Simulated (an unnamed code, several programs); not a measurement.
In2AsN as one 4-atom ordering (P-4m2) on the zincblende lattice, relaxed with r2SCAN in the unnamed code (plane waves, PAW): it is tetragonal, P-4m2 (No. 115); a = 3.929 Å, c = 5.523 Å in the conventional setting, 21.31 Å³ an atom. N has 4 In at 2.25 Å; In has 2 N at 2.25 Å and 2 As at 2.57 Å; As has 4 In at 2.57 Å. The cell was then scaled with its shape and fractional coordinates held, which makes it stiffer than a relaxed compression. The structure was generated, not taken from experiment, and needn't be the ground state; spin polarisation is off.

```csv
V (Å³/atom),E (meV/atom)
20.036,23.03
20.675,5.38
21.315,0.00
22.594,18.62
```

Problem. Pass a cubic E = c₀ + c₁u + c₂u² + c₃u³, with u = V − 21.155 Å³, through these points.

Solution. c₀ = 0.29, c₁ = -3.935, c₂ = 13.304, c₃ = -1.1949 (meV and Å³).

Problem. Where is the minimum, and what bulk modulus follows?

Solution. dE/du = 0 at u = +0.151, so V₀ = 21.31 Å³. B = V₀ d²E/dV² = 21.31 × (2c₂ + 6c₃u) = 21.31 × 25.526 = 544 meV/Å³, and 1 meV/Å³ is 0.16022 GPa: 87 GPa. A third-order Birch-Murnaghan fit to all five points gives 21.31 Å³ and 86 GPa.

Problem. Predict the energy and the pressure at the withheld volume, 21.954 Å³.

Solution. With u = +0.799: E ≈ 5.03 meV and P = −dE/dV ≈ -2.41 GPa. The run gives 4.95 meV and, from its stress, -2.40 GPa.

Run times: 5 of the runs behind this (r2SCAN single point; inputs of 4 atoms) needed 8.2 to 10 s of wall time each (median 9.2 s), on 2 threads of Arm Neoverse V1. Launch command: `dft run input.yaml --threads 2 --pin off --max-ram 2764MiB --backend cpu --events-out ev --progress --plain --runs-dir out`. The hosts were shared with other jobs. The unnamed code was a development build.
